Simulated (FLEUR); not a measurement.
Computed results, one entry a study.

```cif
data_fe4cr
_symmetry_space_group_name_H-M 'P 1'
_symmetry_Int_Tables_number 1
_cell_length_a 2.8660
_cell_length_b 2.8660
_cell_length_c 19.7320
_cell_angle_alpha 90.000
_cell_angle_beta 90.000
_cell_angle_gamma 90.000
_cell_volume 162.08
loop_
_atom_site_label
_atom_site_type_symbol
_atom_site_fract_x
_atom_site_fract_y
_atom_site_fract_z
_atom_site_occupancy
Fe1 Fe 0.00000 0.00000 0.35475 1
Fe2 Fe 0.50000 0.50000 0.42738 1
Cr3 Cr 0.00000 0.00000 0.50000 1
Fe4 Fe 0.50000 0.50000 0.57262 1
Fe5 Fe 0.00000 0.00000 0.64525 1
_calc_subject 'Collinear magnetic orders of Fe2/Cr1/Fe2 (001) trilayer with FLEUR'
_calc_method 'PBE; all-electron FLAPW film, Dirac cores, scalar-relativistic bands'
_calc_program 'FLEUR MaX-R8.1'
_calc_settings_of_one_run 'kmax 3.68 1/bohr, gmax 11 1/bohr, muffin tin radii Fe: 2.23, Cr: 2.23 bohr, lmax Fe: [8, 6], Cr: [8, 6], hist occupations, smearing width 0.05 eV, mixer Anderson, mixing 0.03, max iterations 170, stop 1.00e-5 me/bohr³, film mode on, collinear spin, 20×20×1 k-mesh, value 1, mesh matched on, starting moments 2.8 2.8 0 -2.8 -2.8 μB'
_calc_cost '2 runs, 11 min in all on 4 MPI ranks of Arm Neoverse V2, shared host (the runs of this entry)'
_calc_notes 'Only 2 starts were tried; other patterns of signs, canted and longer-period orders were not.'
_calc_lowest_state_found 'antiferromagnetic (initial antiferro ++--)'
_calc_largest_site_spin_moment '2.96 μB'
_calc_next_finished_state 'ferromagnetic, with opposed induced moments, 6.75 meV a seeded atom higher'
```

[Logs and program files are shortened in this print: banners, set-up blocks, solver, clock and traceback lines can be left out without a mark of their own.]

[Logs are printed without paths, hosts, clocks, repeated set-up lines and the standing remarks that a program may print on its own settings, such as how far it seeks lower states.]

[Hosts, paths, dates, database ids (printed as entryN), source tags and the programs' standing remarks are cut or masked in the printed files.]

[Where a cell is said to come from a database of computed structures, the database is the Materials Project.]
